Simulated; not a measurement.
Two free-standing sheets computed with an electronic-structure code: Sc2CCl2 (MXene monolayer, relaxed with r2SCAN, a = 3.438 Å); WSi2As4 (MoSi2N4-type monolayer, relaxed with r2SCAN, a = 3.604 Å). These are one-electron levels of isolated sheets against the vacuum level; interface dipoles and quasiparticle corrections are left out. All cells are spin-unpolarised, without nuclear motion, and some may be hypothetical.

```
 level  Sc2CCl2 valence top (eV)  Sc2CCl2 conduction bottom (eV)  WSi2As4 valence top (eV)  WSi2As4 conduction bottom (eV)
   PBE                     -5.94                           -5.06                     -4.66                           -4.18
r2SCAN                     -6.16                           -4.98                     -4.83                           -4.28
 HSE06                     -6.42                           -4.71                     -4.92                           -4.19
```

Problem. Work out the band offsets of the pair with HSE06.

Solution. Valence offset: -4.92 − (-6.42) = 1.50 eV, with WSi2As4 on top. Conduction offset: |-4.71 − (-4.19)| = 0.52 eV, with Sc2CCl2 lower.

Problem. Which type of alignment is that, and where do carriers collect?

Solution. Type II: holes collect in WSi2As4 and electrons in Sc2CCl2, across an interlayer gap of -4.71 − (-4.92) = 0.21 eV. The levels disagree: PBE type III, r2SCAN type III, HSE06 type II.

Problem. What is the lattice mismatch?

Solution. (3.604 − 3.438)/3.438 = +4.8 %, so a stack forms a moiré pattern or strains both layers.

Problem. Do the edges of Sc2CCl2 straddle the water redox levels at pH 0, −4.44 and −5.67 eV?

Solution. The conduction bottom, -4.71 eV, lies 0.27 eV below H⁺/H₂, and the valence top, -6.42 eV, 0.75 eV below O₂/H₂O: no.

No spin-orbit coupling is included; it can move band edges with weight on the heavy atoms by tenths of an eV.

The meshes of the hybrids are coarse, so their gaps aren't converged to the digits shown.

Wall time of the runs with 5 to 7 atoms in the input: PBE band structure (2 runs), 6.1 to 26 s each; r2SCAN single point (2 runs), 11 to 35 s each; PBE relaxation (2 runs), 24 s to 2 min each; r2SCAN relaxation (2 runs), 45 s to 2.5 min each; HSE06 single point (2 runs), 2.4 to 14 min each. They ran on 4 threads of Arm Neoverse V1. Launch command: `dft run input.yaml --threads 4 --pin off --max-ram 5529MiB --backend cpu --events-out ev --progress --plain --runs-dir out`. Each time covers all that its run computed. The hosts were shared with other jobs. The program was a development build.
